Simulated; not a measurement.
input.yaml

```yaml
crystal:
  lattice:
    - [5.0990309244, 0.0, 0.0]
    - [0.0, 5.0990309244, 0.0]
    - [0.0, 0.0, 5.0990309244]
  atoms:
    - { symbol: W, position: [1.0, 1.0, 1.0] }
    - { symbol: W, position: [0.5, 0.5, 0.5] }
    - { symbol: W, position: [1.0, 0.5, 0.25] }
    - { symbol: W, position: [1.0, 0.5, 0.75] }
    - { symbol: W, position: [0.25, 0.0, 0.5] }
    - { symbol: W, position: [0.75, 1.0, 0.5] }
    - { symbol: W, position: [0.5, 0.75, 1.0] }
    - { symbol: W, position: [0.5, 0.25, 1.0] }
hamiltonian:
  xc: rpbe
  pseudopotentials:
    kind: paw
    paw:
      W: "pseudopotentials/W.paw"
basis:
  ecutwfc: 420
  fft_grid_basis: typed
kpoints:
  mp_grid: { grid: [7, 7, 7], shift: [0, 0, 0] }
magnetization:
  spin_polarized: false
scf:
  occupations: { method: fermi_dirac, width: 0.1 }
```

Terminal output

```
Engine: dft, x86_64-unknown-linux-gnu
Pseudopotentials: kind: paw
Pseudopotential: W, paw, valence charge 14, recommended cutoff 420 eV (normal) 
Functional definition: RPBE
  parameter kappa = 0.804
  parameter beta = 0.06672455060314922
  exchange = rpbe_x(kappa = kappa, mu = beta*pi^2/3)
  correlation = pbe_c(beta = beta)
Crystal: 8 atoms, lattice volume = 132.575 Å³
Basis set: ecut = 420 eV, 2553 PW (Γ)
Bands: 68, of which v1, the nominal top of the filled ones, is band 56 counted from 1 (55 counted from 0)
Symmetry: 48 space group operations
Space group: Pm-3n (ITA 223), of the structure as read, at distance tolerance 5.1e-5 Å
k-points: 20 of 343
Non-local potential: W, projectors of the file, l = 0: 3, l = 1: 2, l = 2: 2, l = 3: 1
PAW form: soft (Blöchl's): semilocal exchange-correlation on the pseudo side does not see the compensation charge
PAW frozen core: W, regenerated for the run's functional, and the local potential with it (the file was generated under x = pbe(κ = 0.804, μ = 0.2195149727645171), c = pbe(β = 0.06672455060314922))
PAW one-centre angular grid: W, 590 points (default); XC on 64 Gauss nodes
Initial density: superposition of atomic densities (neutral atoms: chi_scale 0, normalization atom), corrected by the library's trained network
Initial wavefunctions: pseudopotential atomic-orbital guess
Functional: x = rpbe, c = pbe(β = 0.06672455060314922)
SCF iter   1: F=—  HF=-83179.805151 eV  |F-HF|=—  |Δ(HF+E_count)|=         —  Δρ=5.53e-3  dr2=2.81e-2  ethr=1.77e-3  ⟨swp⟩=4.0  Hψ=5040  notcnv=0
SCF iter   2: F=—  HF=-83179.801911 eV  |F-HF|=—  |Δ(HF+E_count)|=   3.24e-3  Δρ=3.20e-3  dr2=8.16e-3  ethr=2.50e-5  ⟨swp⟩=1.1  Hψ=1581  notcnv=0
SCF iter   3: F=—  HF=-83179.801053 eV  |F-HF|=—  |Δ(HF+E_count)|=   8.58e-4  Δρ=3.07e-4  dr2=6.58e-5  ethr=7.29e-6  ⟨swp⟩=2.0  Hψ=1625  notcnv=0
SCF iter   4: F=—  HF=-83179.801063 eV  |F-HF|=—  |Δ(HF+E_count)|=   1.00e-5  Δρ=5.06e-5  dr2=1.17e-6  ethr=5.88e-8  ⟨swp⟩=2.5  Hψ=2305  notcnv=0
iter 5 did not close the SCF: its close was put off for the readings that it lacked (scf_convergence_deferred on its scf_iter line)
SCF iter   5: F=-83179.801064 eV  HF=-83179.801064 eV  |F-HF|=7.29e-9  |Δ(HF+E_count)|=   8.01e-7  Δρ=7.46e-6  dr2=3.83e-8  ethr=1.05e-9  ⟨swp⟩=2.5  Hψ=2349  notcnv=0
SCF iter   6: F=-83179.801064 eV  HF=-83179.801064 eV  |F-HF|=1.16e-10  |Δ(HF+E_count)|=   1.07e-8  Δρ=1.17e-6  dr2=1.29e-9  ethr=3.42e-11  ⟨swp⟩=1.0  Hψ=3416  notcnv=0
SCF 1 converged in 6 iterations: F = -83179.801064 eV  dr2 = 1.29e-9
SCF converged after 6 iterations
Free energy (F): -83179.801064 eV
Harris-Foulkes:  -83179.801064 eV  (|F-HF|=1.16e-10)
Internal energy: -83179.699108 eV  (E = F + TS)
E sigma→0 (E₀):  -83179.750086 eV
Entropy (-TS):   -0.101955 eV (-12.744 meV/atom)
Fermi energy:    21.344136 eV
--- Per-component energies (eV) ---
  E_band       = -764.934163
  E_kinetic    = 3589.452717
  E_local      = -5089.942817  (includes V_loc(G=0)·N_el)
  E_nonlocal   = -3.535431
  E_hartree    = 1817.773240
  E_xc         = -2134.658442
  E_vxc        = -1904.586370  (∫ρ·V_xc dr)
  E_paw        = -68598.287731  (= ΣΔE_a)
  E_vpaw       = -991.868259  (= ΣTr[D̂ρ^β])
  E_aug_tail   = -0.000495  (compensation charges beyond the density's cutoff)
  E_ewald      = -12760.359555
  E_core_change = -0.140594  (= ΣΔE_core)
  E_smearing   = -0.101955  (= −TS)
  E_closure    = -0.000000  (closes the sum)
  Σ components = -83179.801064   (vs F -83179.801064, Δ=0.00e0)
```

Command:

```sh
dft run input.yaml --threads 4 --pin off --max-ram 8192MiB --backend cpu --events-out ev --progress --plain --runs-dir out
```

On 4 threads of Intel(R) Xeon(R) Platinum 8259CL CPU @ 2.50GHz (Skylake/Cascade Lake) (shared host) this took about 3.9 s of wall time and 13 s of CPU time, with 0.6 GiB at the peak.
